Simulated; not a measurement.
Computed with DFT PBE, scalar-relativistic, plane waves, PAW. Settings: cutoff 420 eV, Γ-centred meshes spaced at most about 0.3 Å⁻¹, and about 0.25 Å⁻¹ or finer for metals (2π included), Gaussian smearing. Collinear spin in cells that started with moments and kept them past the coarse steps, no spin elsewhere.

Temperature and zero-point effects are left out. All come from trial cells, and lower structures may exist.

Question: Order these relaxed structures of Al₃VN₄ by energy, lowest first, with the energy over the lowest of them.
A.

Space group Pm-3m (No. 221). a = 4.105 Å, b = 4.105 Å, c = 4.105 Å, α = 90.00°, β = 90.00°, γ = 90.00°
```tsv
atom	site	symmetry	x	y	z
Al	3c	4/mm.m	0.5000	0.0000	0.5000
V	1a	m-3m	0.0000	0.0000	0.0000
N	3d	4/mm.m	0.0000	0.5000	0.0000
N	1b	m-3m	0.5000	0.5000	0.5000
```

B.

Space group Cmmm (No. 65). a = 5.824 Å, b = 8.275 Å, c = 2.878 Å, α = 90.00°, β = 90.00°, γ = 90.00°
```
atom  site  symmetry       x       y       z
  Al    4f     ..2/m  0.2500  0.2500  0.5000
  Al    2b       mmm  0.5000  0.0000  0.0000
   V    2a       mmm  0.0000  0.0000  0.0000
   N    4i       m2m  0.5000  0.7548  0.0000
   N    4h       2mm  0.7415  0.0000  0.5000
```

C.

Space group P-6m2 (No. 187). a = 2.816 Å, b = 2.816 Å, c = 10.348 Å, α = 90.00°, β = 90.00°, γ = 120.00°
| atom | site | symmetry | x | y | z |
| --- | --- | --- | --- | --- | --- |
| Al | 1e | -6m2 | 0.6667 | 0.3333 | 0.0000 |
| Al | 2i | 3m. | 0.6667 | 0.3333 | 0.2492 |
| V | 1f | -6m2 | 0.6667 | 0.3333 | 0.5000 |
| N | 2h | 3m. | 0.3333 | 0.6667 | 0.1248 |
| N | 2h | 3m. | 0.3333 | 0.6667 | 0.3732 |

Answer: B (0 meV/atom), A (23 meV/atom), C (341 meV/atom). Forms: B Al and V ordered on rock salt sites, Cmmm, moments up to 1.3 μB; A Al and V ordered on rock salt sites, Pm-3m, moments up to 1.0 μB; C Al and V ordered on tungsten carbide sites, P-6m2, no spin. Counting N atoms around Al and V (those within 1.25 times the shortest such distance or 1.15 times the sum of covalent radii): B has Al 6, V 6; A has Al 6, V 6; C has Al 6, V 6.

The magnetic state reached may not be the lowest. Trial moments died out on the coarse mesh in P-6m2; another magnetic start might hold. With atoms moved at random, Cmmm came back. Other cells relaxed within their symmetry can be saddle points. Some structure types and database cells were kept out of the candidates from the start, so a known form may be missing.

Wall-clock times with 8 atoms in the input, where recorded: PBE single point, 20 s; PBE cell relaxation (3 runs), 50 s to 3.9 min each. They ran on one thread of Arm Neoverse V1. Launch command: `dft run input.yaml --threads 1 --pin off --max-ram 2560MiB --backend cpu --events-out ev --progress --plain --runs-dir out`. This isn't a like-for-like benchmark. The hosts were shared, and the program was a development build.
